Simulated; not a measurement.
Theory: DFT PBE, scalar-relativistic, plane waves, PAW. All cells share a 420 eV cutoff and Γ-centred k meshes spaced about 0.3 Å⁻¹ or finer (0.25 for metals, 2π included). No spin polarisation in the final relaxations.

Temperature and zero-point effects are left out. All come from trial cells, and lower structures may exist.

Question: These unrelaxed guesses for Bi₂Pd₃Br are each relaxed within their symmetry. Order them by the energy at which they end, lowest first.
A.

```cif
data_structure
_symmetry_space_group_name_H-M 'R3m:H'
_symmetry_Int_Tables_number 160
_cell_length_a 6.5625
_cell_length_b 6.5625
_cell_length_c 12.7884
_cell_angle_alpha 90.000
_cell_angle_beta 90.000
_cell_angle_gamma 120.000
_cell_volume 476.96
loop_
_atom_site_label
_atom_site_type_symbol
_atom_site_symmetry_multiplicity
_atom_site_Wyckoff_symbol
_atom_site_fract_x
_atom_site_fract_y
_atom_site_fract_z
_atom_site_occupancy
Bi1 Bi 3 a 0.33333 0.66667 0.24017 1
Bi2 Bi 3 a 0.33333 0.66667 0.56036 1
Pd1 Pd 9 b 0.23387 0.76613 0.79182 1
Br1 Br 3 a 0.33333 0.66667 0.94183 1
```

B.

```cif
data_structure
_symmetry_space_group_name_H-M 'P-3m1'
_symmetry_Int_Tables_number 164
_cell_length_a 4.0696
_cell_length_b 4.0696
_cell_length_c 9.9183
_cell_angle_alpha 90.000
_cell_angle_beta 90.000
_cell_angle_gamma 120.000
_cell_volume 142.26
loop_
_atom_site_label
_atom_site_type_symbol
_atom_site_symmetry_multiplicity
_atom_site_Wyckoff_symbol
_atom_site_fract_x
_atom_site_fract_y
_atom_site_fract_z
_atom_site_occupancy
Bi1 Bi 2 d 0.33333 0.66667 0.67419 1
Pd1 Pd 1 b 0.00000 0.00000 0.50000 1
Pd2 Pd 2 d 0.33333 0.66667 0.15175 1
Br1 Br 1 a 0.00000 0.00000 0.00000 1
```

C.

```cif
data_structure
_symmetry_space_group_name_H-M 'P6/mmm'
_symmetry_Int_Tables_number 191
_cell_length_a 5.4426
_cell_length_b 5.4426
_cell_length_c 6.0663
_cell_angle_alpha 90.000
_cell_angle_beta 90.000
_cell_angle_gamma 120.000
_cell_volume 155.62
loop_
_atom_site_label
_atom_site_type_symbol
_atom_site_symmetry_multiplicity
_atom_site_Wyckoff_symbol
_atom_site_fract_x
_atom_site_fract_y
_atom_site_fract_z
_atom_site_occupancy
Bi1 Bi 2 c 0.33333 0.66667 0.00000 1
Pd1 Pd 3 g 0.50000 0.00000 0.50000 1
Br1 Br 1 b 0.00000 0.00000 0.50000 1
```

D.

```cif
data_structure
_symmetry_space_group_name_H-M 'P4/mmm'
_symmetry_Int_Tables_number 123
_cell_length_a 4.3196
_cell_length_b 4.3196
_cell_length_c 7.9760
_cell_angle_alpha 90.000
_cell_angle_beta 90.000
_cell_angle_gamma 90.000
_cell_volume 148.82
loop_
_atom_site_label
_atom_site_type_symbol
_atom_site_symmetry_multiplicity
_atom_site_Wyckoff_symbol
_atom_site_fract_x
_atom_site_fract_y
_atom_site_fract_z
_atom_site_occupancy
Bi1 Bi 2 h 0.50000 0.50000 0.75761 1
Pd1 Pd 1 b 0.00000 0.00000 0.50000 1
Pd2 Pd 2 g 0.00000 0.00000 0.23685 1
Br1 Br 1 a 0.00000 0.00000 0.00000 1
```

Answer: D (ends in P4/mmm, 0 meV/atom), B (ends in P-3m1, 25 meV/atom), C (ends in P6/mmm, 38 meV/atom), A (ends in R3m, 76 meV/atom).

For metals, differences of a few meV/atom aren't resolved. These runs have no spin–orbit coupling, which can matter for Bi. With atoms moved at random, P4/mmm (by 40 meV/atom) fell into a lower structure. Without a clear test, and held by symmetry: P-3m1, P6/mmm and R3m. Some structure types and database cells were kept out of the candidates from the start, so a known form may be missing.

Cost: 8 of the runs behind this (PBE cell relaxation; inputs of 6 atoms) needed 60 s to 10 min of wall time each (median 3.2 min), on one thread of Intel Xeon at 2.5 GHz (Skylake/Cascade Lake). Launch command: `dft run input.yaml --threads 1 --pin off --max-ram 2560MiB --backend cpu --events-out ev --progress --plain --runs-dir out`. The hosts were shared with other jobs. The program was a development build.
